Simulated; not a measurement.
All numbers below come from DFT PBE, scalar-relativistic, plane waves, PAW. Cutoff 420 eV, Γ-centred meshes of about 0.25 Å⁻¹ or finer for metals and 0.3 Å⁻¹ for insulators (2π included), Gaussian smearing. No spin polarisation.

These are static total energies at zero pressure.

Compare these two cells of Sb2Te3O2, each relaxed at this level.

A.

```xyz
7
Lattice="4.0205 0.0000 0.0000 -2.0103 3.4819 0.0000 0.0000 0.0000 11.7169" Properties=species:S:1:pos:R:3 pbc="T T T"
Sb    0.0000    2.3213    0.0821
Sb    2.0103    1.1606    2.9055
Te    0.0000    0.0000    5.0702
Te    0.0000    0.0000    9.5315
Te    0.0000    2.3213    7.3357
O     0.0000    2.3213    2.1887
O     2.0103    1.1606    0.7139
```

B.

```xyz
7
Lattice="2.8507 -5.9199 0.0000 2.8507 5.9199 0.0000 -2.2391 0.0000 6.9470" Properties=species:S:1:pos:R:3 pbc="T T T"
Sb    2.1768    1.9217    4.9167
Sb    2.1768   -1.9217    4.9167
Te    1.9603    3.4678    2.2166
Te    1.9603   -3.4678    2.2166
Te    4.8138    0.0000    0.2567
O     0.5088   -2.6224    5.7163
O     0.5088    2.6224    5.7163
```

Task: Which would you expect to be lower, and how large is the difference?

Result: B is lower, by 130 meV/atom. A has space group P3m1 (No. 156), 23.4 Å³/atom and no gap on its mesh; B has space group Cm (No. 8), 33.5 Å³/atom and no gap. Counting Sb or Te atoms around O (for each partner element, those within 1.25 times its shortest distance or 1.15 times the sum of covalent radii, where it is the nearest in units of that sum or under 1.3; a plus sign parts groups by distance over the sum of covalent radii; a slash parts the counts of unlike sites), A has O 1+3/4 and B has O 2. B holds Te–Te nets (shortest 3.03 Å); in A the shortest Te–Te distance is 3.20 Å, near bonding range too. The lower one is the more open, so pressure narrows the difference. Both come from trial cells of a structure search.

Spin–orbit coupling, which can matter for Sb and Te, is left out. Cells relaxed within their symmetry can be saddle points.

Time and hardware: of two of the runs behind this (PBE cell relaxation; inputs of 7 atoms), the shorter took 4.8 min of wall time and the longer 13 min, on 1 to 4 threads of Intel Xeon at 2.5 GHz (Skylake/Cascade Lake). Launch command of the longer: `dft run input.yaml --threads 1 --pin off --max-ram 2560MiB --backend cpu --events-out ev --progress --plain --runs-dir out`. The hosts were shared, and the program was a development build.
